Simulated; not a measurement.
Theory: DFT PBE, scalar-relativistic, plane waves, PAW, and for the lanthanide a 4f-in-core norm-conserving potential. Settings: cutoff 770 eV, Γ-centred meshes spaced at most about 0.3 Å⁻¹, and about 0.25 Å⁻¹ or finer for metals (2π included), Gaussian smearing. No spin polarisation.

All energies are static (0 K, no zero-point motion).

**Question.** Which of these relaxed structures of ErB4O is the lowest in energy?
1.

```
Er B O
1.0
     1.72036    0.99325    6.81872
    -1.72036    0.99325    6.81872
     0.00000   -1.98650    6.81872
Er B O
1 4 1
Direct
  0.02091 0.02091 0.02091
  0.63770 0.13751 0.63770
  0.13751 0.63770 0.63770
  0.63770 0.63770 0.13751
  0.16509 0.16509 0.16509
  0.65109 0.65109 0.65109
```

2.

```
Er B O
1.0
     3.16475    0.00000    0.00000
     0.00000    5.04570    0.00000
    -1.11183    0.00000    4.29464
Er B O
1 4 1
Direct
  0.50000 0.72491 0.50000
  0.72599 0.22828 0.43387
  0.27401 0.22828 0.56613
  0.78973 0.36099 0.08803
  0.21027 0.36099 0.91197
  0.50000 0.62529 0.00000
```

3.

```
Er B O
1.0
     0.00000    3.09565    4.76569
     2.72547    0.00000    4.76569
     2.72547    3.09565    0.00000
Er B O
1 4 1
Direct
  0.75000 0.75000 0.75000
  0.25078 0.74922 0.74922
  0.74922 0.25078 0.25078
  0.90799 0.90799 0.09201
  0.09201 0.09201 0.90799
  0.50000 0.50000 0.50000
```

**Answer.** 1. The next of these, cell 2, lies 111 meV/atom higher. Forms: cell 1 R3m; cell 2 P2; cell 3 F222. Counting B or Er atoms around O (for each partner element, those within 1.25 times its shortest distance or 1.15 times the sum of covalent radii, where it is the nearest in units of that sum or under 1.3; a plus sign parts groups by distance over the sum of covalent radii): cell 1 has O 3; cell 2 has O 2+2; cell 3 has O 2+4. Cell 1 holds B–B nets (shortest 1.72 Å); cell 2 holds B–B nets (shortest 1.68 Å); cell 3 holds B–B units of three or more atoms (shortest 1.62 Å). All come from invented guesses.

No dispersion correction is applied, so the spacing and binding between layers, chains or molecules are poorly described (R3m), and this can change margins and order among such cells. Cells relaxed within their symmetry can be saddle points. Some structure types and database cells were kept out of the candidates from the start, so a known form may be missing.

The lanthanide is trivalent by construction, without f bands, f moments or other valences.
